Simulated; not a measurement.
All numbers below come from DFT PBE, scalar-relativistic, plane waves, PAW. All cells share a 420 eV cutoff and Γ-centred k meshes spaced about 0.3 Å⁻¹ or finer (0.25 for metals, 2π included). No spin polarisation.

All energies are static (0 K, no zero-point motion).

Two forms of AlMoW₃ were relaxed alike.

A.

```
CELL_PARAMETERS angstrom
3.26947 0.00000 0.00000
0.00000 3.26947 0.00000
0.00000 0.00000 8.17420
ATOMIC_POSITIONS crystal
Al 0.50000 0.50000 0.38500
Mo 0.50000 0.50000 0.72628
W 0.50000 0.50000 0.04166
W 0.00000 0.00000 0.20020
W 0.00000 0.00000 0.56873
```

B.

```
CELL_PARAMETERS angstrom
3.38582 0.00000 0.00000
0.00000 3.38582 0.00000
0.00000 0.00000 7.82899
ATOMIC_POSITIONS crystal
Al 0.00000 0.00000 0.00000
Mo 0.00000 0.00000 0.50000
W 0.50000 0.50000 0.00000
W 0.50000 0.50000 0.31808
W 0.50000 0.50000 0.68192
```

**Question.** Which form is favoured at zero pressure, and by what margin per atom?

**Answer.** A is lower, by 0.51 eV/atom. A has space group P4mm (No. 99), 17.5 Å³/atom and no gap on its mesh; B has space group P4/mmm (No. 123), 17.9 Å³/atom and no gap. Counting all near atoms (those within 1.25 times the shortest distance at each site; a plus sign parts nearer from farther groups; a slash parts the counts of unlike sites), A has Al 10+4, Mo 6, W 6/13 and B has Al 4, Mo 8+4, W 1+5/6. Even the lower one lies +0.57 eV/atom against the reference forms of the elements (uncorrected), so neither is stable at this level. Both come from trial cells of a structure search, whose lowest cell (I4mm, 15.8 Å³/atom) lies 0.50 eV/atom below the lower of the two.

Spin–orbit coupling, which can matter for W, is left out. Trial moments fell under 0.15 μB along the way in P4mm and P4/mmm; another start might hold them. With atoms moved at random, A (by 0.50 eV/atom) fell into a lower structure. B had no clear such test and can be a saddle point. Some candidate types were left out of the draw beforehand, so a known form may be missing.

Wall times, where recorded: PBE single point (2 runs, 5 atoms), 25 to 39 s each on one thread; PBE cell relaxation (3 runs, 5 atoms), 77 s to 11 min each on one thread; PBE phonon run, 11 min on 3 threads. They ran on Arm Neoverse N1. Launch command of the longest: `dft run input.yaml --threads 1 --pin off --max-ram 2560MiB --backend cpu --events-out ev --progress --plain --runs-dir out`. The times give a sense of scale, and aren't a controlled comparison. The hosts were shared, and the program was a development build.
